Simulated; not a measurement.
## Structure search for Hf2TaN2

Theory: DFT PBE, scalar-relativistic, plane waves, PAW. All cells share a 420 eV cutoff and Γ-centred k meshes spaced at most about 0.3 Å⁻¹ (about 0.25 or finer for metals, 2π included). No spin polarisation.

The zero of energy is the elements' standard structures at the same level (N₂ as a molecule); no fitted shifts are applied.

Temperature and zero-point effects are left out. The comparison covers the computed candidates alone. Spin–orbit coupling, which can matter for Hf and Ta, is left out.

Invented guesses were relaxed alike, and ends that match in structure were merged. ΔE counts from the first row. Coordination counts N atoms around Hf and Ta (those within 1.25 times the shortest such distance or 1.15 times the sum of covalent radii, 1.27 where that leaves under three; a plus sign parts nearer from farther groups; the shortest distance is added where it exceeds 1.18 times the sum of covalent radii). The ends were matched against large subsets of the Crystallography Open Database and the Materials Project, so a missing match doesn't prove that a structure is unreported.

| # | reached from | type and space group | atoms | Å³/atom | coordination | ΔE (meV/atom) | gap on mesh (eV) | in databases |
| --- | --- | --- | --- | --- | --- | --- | --- | --- |
| 1 | random cell | R-3m (No. 166) | 5 | 14.0 | Hf 3, Ta 6 | 0 | 0.00 | no match |
| 2 | CaZn2Ge2 type (I4/mmm) | I4/mmm (No. 139) | 5 | 18.0 | Hf 4, Ta 2 | 278 | 0.00 | no match |
| 3 | Er2SeO2 type (P-3m1) | P-3m1 (No. 164) | 5 | 16.8 | Hf 3+1, Ta 6 from 3.8 Å | 307 | 0.00 | no match |
| 4 | CeMg2Si2 type (P4/mmm) | P4/mmm (No. 123) | 5 | 14.6 | Hf 4, Ta 8 from 2.9 Å | 1444 | 0.00 | no match |
| 5 | random cell | P6/mmm (No. 191) | 5 | 16.1 | Hf 6, Ta 12+12 from 4.5 Å | 1533 | 0.00 | no match |

The lowest: Space group R-3m (No. 166), trigonal, a = 3.129 Å, c = 24.737 Å. Around Hf lie 3 N at 2.25 Å, 7 Hf at 3.05–3.13 Å and 3 Ta at 3.17 Å; Ta is surrounded by 6 N at 2.20 Å, 6 Ta at 3.13 Å and 6 Hf at 3.17 Å; around N lie 3 Ta at 2.20 Å and 3 Hf at 2.25 Å. Its energy over the elements is −0.86 eV/atom. It lies below the elements, which doesn't yet make it stable against other compounds or structures. An observed structure of this formula, if there is one, may be missing.

```
Hf Ta N
1.0
     1.56462    0.90333    8.24562
    -1.56462    0.90333    8.24562
     0.00000   -1.80667    8.24562
Hf Ta N
2 1 2
Direct
  0.56155 0.56155 0.56155
  0.43845 0.43845 0.43845
  0.00000 0.00000 0.00000
  0.71731 0.71731 0.71731
  0.28269 0.28269 0.28269
```

The second: Space group I4/mmm (No. 139), tetragonal, a = 4.266 Å, c = 9.896 Å. Hf is surrounded by 4 N at 2.18 Å, 4 Hf at 3.02 Å and 4 Ta at 3.27 Å; Ta has 2 N at 2.03 Å and 8 Hf at 3.27 Å; N is surrounded by 1 Ta at 2.03 Å and 4 Hf at 2.18 Å. Counting N atoms around Hf and Ta, the first has Hf 3, Ta 6 and the second has Hf 4, Ta 2. Cells relaxed within their symmetry can be saddle points.

```cif
data_structure
_symmetry_space_group_name_H-M 'I4/mmm'
_symmetry_Int_Tables_number 139
_cell_length_a 4.2662
_cell_length_b 4.2662
_cell_length_c 9.8955
_cell_angle_alpha 90.000
_cell_angle_beta 90.000
_cell_angle_gamma 90.000
_cell_volume 180.10
loop_
_atom_site_label
_atom_site_type_symbol
_atom_site_symmetry_multiplicity
_atom_site_Wyckoff_symbol
_atom_site_fract_x
_atom_site_fract_y
_atom_site_fract_z
_atom_site_occupancy
Hf1 Hf 4 d 0.50000 0.00000 0.25000 1
Ta1 Ta 2 a 0.00000 0.00000 0.00000 1
N1 N 4 e 0.00000 0.00000 0.20548 1
```

Some structure types and database cells were kept out of the candidates from the start, so a known form may be missing.
